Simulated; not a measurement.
Single point with PBE, with U_eff = 1.48 eV on Cr d, U_eff = 5.16 eV on Fe d (all-electron-ortho-atomic projectors), collinear spin. Cutoff 420 eV, PAW datasets, 5×5×5 Γ-centred k mesh, fermi-dirac filling (width 0.0814 eV).

Computed maps in the lattice plane spanned by b (left to right, 5.91 Å, 18 points from zero) and c (bottom to top, 5.91 Å, 18 points from zero), 60° apart, at height 0.265 along a. The fields are smooth PAW ones with compensation charges, not the true ones near nuclei.

Valence density. Digits on a logarithmic scale: 0 up to 0.03 e/Å³, each further digit a factor of 1.6, 9 from 1.3 e/Å³ up:
```
356664322355653222
356765322357876422
357997532368999642
357999853358999963
447999985447999975
446899996445799986
445689997544578875
445567876554445655
345555555555443333
356765544567653222
357998654579985322
357999865589998533
457999985579999754
666899996568999966
886689997556899976
898667776555677766
799865555444445555
578864333344443333
```

Spin density. Ten even steps from '0' (-0.68 e/Å³) to '9' (0.09 e/Å³):
```
877788888899998888
888888888888888888
888998888888888888
888898888888888888
998888889998888889
999888889999888889
999988888999988889
999988888999998889
999998888999998888
899888999888998888
888888899888888888
888888889888888888
888888888888888888
888998888988889988
766898888999888987
401688889999988887
500688889999998887
754788888999998888
```

Q: The cell is Cr2FeO4. Which atoms lie within 0.2 Å of this plane, and where (fractions of b and c)?

A: O at (0.26, 0.26), O at (0.74, 0.74), O at (0.26, 0.71), O at (0.71, 0.26). The whole cell:
```
CELL_PARAMETERS angstrom
0.00000 4.18032 4.18032
4.18032 0.00000 4.18032
4.18032 4.18032 0.00000
ATOMIC_POSITIONS crystal
Fe 0.12500 0.12500 0.12500
Fe 0.87500 0.87500 0.87500
Cr 0.50000 0.50000 0.50000
Cr 0.00000 0.50000 0.50000
Cr 0.50000 0.50000 0.00000
Cr 0.50000 0.00000 0.50000
O 0.26480 0.26480 0.26480
O 0.29440 0.73520 0.73520
O 0.26480 0.26480 0.70560
O 0.73520 0.29440 0.73520
O 0.70560 0.26480 0.26480
O 0.73520 0.73520 0.73520
O 0.26480 0.70560 0.26480
O 0.73520 0.73520 0.29440
```

Magnetic state (reached from a saved solution, and it need not be the lowest): Fe1 down, Fe2 down, Cr3 up, Cr4 up, Cr5 up, Cr6 up.

Origin: a known structure type with other elements, at an estimated volume, so it need not be a known compound. Caveats: atoms or cell far from equilibrium.

Cost: the run behind this (14 atoms in its input) took 5.4 min (wall time) on 2 threads (processor not recorded). The program was a development build.
